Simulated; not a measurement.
**WC-type SrTe**

The computed numbers are results of PBEsol, scalar-relativistic (no spin polarisation) in a plane-wave PAW code at 420 eV, Γ-centred 8×8×8 mesh, 0.05 eV Gaussian smearing; PAW files: the program's generated set soft_2.

```
CELL_PARAMETERS angstrom
4.50695 0.00000 0.00000
-2.25348 3.90313 0.00000
0.00000 0.00000 4.16430
ATOMIC_POSITIONS crystal
Sr 0.00000 0.00000 0.00000
Te 0.66667 0.33333 0.50000
```

This is a trial structure: the heavier alkaline earths' oxides and chalcogenides take the rock-salt structure.

Cell and atoms are those of this level's equilibrium.

Elastic constants come from the stress of slightly strained cells with relaxed atoms, in GPa, Voigt order xx, yy, zz, yz, xz, xy in the Cartesian frame of the vectors above.

Q: Give the elastic tensor.

A: 
```
52 25 15  0  0  0
25 52 15  0  0  0
15 15 95  0  0  0
 0  0  0 17  0  0
 0  0  0  0 17  0
 0  0  0  0  0 14
```

Q: Is the crystal mechanically stable, and what are its polycrystalline moduli?

A: Stable against homogeneous strain: the smallest eigenvalue of the tensor is 13.7 GPa. Hill averages: K = 34 GPa, G = 18.2 GPa, E = 46 GPa, ν = 0.27.

The equation of state, an independent route, gives B0 = 34 GPa; its match is the Reuss value, 33 GPa, which holds for uniform pressure.

No spin–orbit coupling, a notable omission for heavy elements.

Wall time of the runs with 2 atoms in the input, where recorded: PBEsol fixed-volume relaxation (4 runs), 7.8 to 11 s each; PBEsol single point, 12 s; PBEsol elastic-constant run, 84 s. They ran on 4 threads (processor not recorded). The times give a sense of scale, and aren't a controlled comparison. The program was a development build.
